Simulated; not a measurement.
**ZrRu2: a trial structure relaxed**

Where does ZrRu2 go from the start given, Ni2In type (P6_3/mmc, No. 194)?

Program: an electronic-structure code. Level of theory: DFT PBE, scalar-relativistic, plane waves, PAW. These are calculated values, not measurements.

1 further run of the same task is left out (it didn't finish).

## 1. The system as given

The structure is hexagonal, space group P6_3/mmc (No. 194). Conventional cell: a = 4.547 Å, b = 4.547 Å, c = 5.583 Å, α = 90.00°, β = 90.00°, γ = 120.00°. Zr (site symmetry -6m2) is surrounded by 11 Ru at 2.63 to 2.97 Å. Ru (site symmetry -3m) is surrounded by 8 Ru at 2.79 to 2.97 Å and 6 Zr at 2.97 Å. Ru (site symmetry -6m2) has 5 Zr at 2.63 to 2.79 Å and 6 Ru at 2.97 Å as nearest neighbours.

Coordinates:

```cif
data_structure
_symmetry_space_group_name_H-M 'P6_3/mmc'
_symmetry_Int_Tables_number 194
_cell_length_a 4.5469
_cell_length_b 4.5469
_cell_length_c 5.5827
_cell_angle_alpha 90.000
_cell_angle_beta 90.000
_cell_angle_gamma 120.000
_cell_volume 99.95
loop_
_atom_site_label
_atom_site_type_symbol
_atom_site_symmetry_multiplicity
_atom_site_Wyckoff_symbol
_atom_site_fract_x
_atom_site_fract_y
_atom_site_fract_z
_atom_site_occupancy
Zr1 Zr 2 c 0.33333 0.66667 0.25000 1
Ru1 Ru 2 a 0.00000 0.00000 0.00000 1
Ru2 Ru 2 d 0.33333 0.66667 0.75000 1
```

## 2. Quick check of gap, pressure and forces

Input file input.yaml:

```yaml
crystal:
  lattice:
    - [4.5468820681, 0.0, 0.0]
    - [-2.273441034, 3.9377153789, 0.0]
    - [0.0, 0.0, 5.5826877922]
  atoms:
    - { symbol: Zr, position: [0.3333333333, 0.6666666667, 0.25] }
    - { symbol: Zr, position: [0.6666666667, 0.3333333333, 0.75] }
    - { symbol: Ru, position: [0.0, 0.0, 0.0] }
    - { symbol: Ru, position: [0.0, 0.0, 0.5] }
    - { symbol: Ru, position: [0.3333333333, 0.6666666667, 0.75] }
    - { symbol: Ru, position: [0.6666666667, 0.3333333333, 0.25] }
basis:
  ecutwfc: 420
kpoints:
  mp_grid: { grid: [6, 6, 4] }
hamiltonian:
  xc: pbe
scf:
  occupations: { method: gaussian, width: 0.1 }
  lower_state_search: "off"
output:
  forces: true
  stress: true
  eigenvalues: true
```

Command:

```bash
dft run input.yaml --threads 1 --pin off --max-ram 2560MiB --backend cpu --events-out ev --progress --plain --runs-dir out
```

Standard output (excerpt; [...] marks lines left out):

```text
Warning: RAYON_NUM_THREADS=1 ignored (pool sized by the plan → 1); use --threads N
[...]
Pseudopotentials: kind: paw
Pseudopotential: Zr, paw, valence charge 12, recommended cutoff 420 eV (normal), Zr.paw
Pseudopotential: Ru, paw, valence charge 16, recommended cutoff 420 eV (normal), Ru.paw
Functional definition: PBE
[...]
Crystal: 6 atoms, lattice volume = 99.954 Å³
Basis set: ecut = 420 eV, 1897 PW (Γ), exchange–correlation on 64×64×80 points (8 copies of the dense FFT grid, shifted against one another)
Bands: 53, of which v1, the nominal top of the filled ones, is band 44 counted from 1 (43 counted from 0)
Symmetry: 24 space group operations
Space group: P63/mmc (ITA 194), of the structure as read, at distance tolerance 4.6e-5 Å
[...]
SCF converged after 7 iterations
Free energy (F): -31883.197927 eV
[...]
E sigma→0 (E₀):  -31883.173295 eV
Entropy (-TS):   -0.049263 eV (-8.211 meV/atom)
Fermi energy:    18.651131 eV
[...]
--- Forces (eV/Å), atoms counted from 1 ---
  atom   1  Zr    -0.00000000     0.00000000     0.00000000
  atom   2  Zr     0.00000000    -0.00000000     0.00000000
  atom   3  Ru     0.00000000     0.00000000    -0.00000000
  atom   4  Ru    -0.00000000     0.00000000     0.00000000
  atom   5  Ru    -0.00000000     0.00000000     0.00000000
  atom   6  Ru     0.00000000    -0.00000000     0.00000000
[...]
--- Stress (GPa, compression-positive) ---
       -5.536761       0.000000       0.000000
        0.000000      -5.536761       0.000000
        0.000000       0.000000      -3.559325
  P = ⅓ Tr σ = -4.8776 GPa (-48.776 kbar)
--- Band table (eV; the first three rows and the last of 21) ---
[...]
```

It took 20 s on 1 thread of Intel Xeon at 2.50GHz (Skylake/Cascade Lake), shared host; peak memory 0.43 GiB.

Read-out: pressure -4.9 GPa, largest force 0.00 eV/Å, gap on this mesh none (metal). Stress or forces are large, so a loose relaxation on a coarse mesh comes first.

(Part 1 of 3 ends here.)
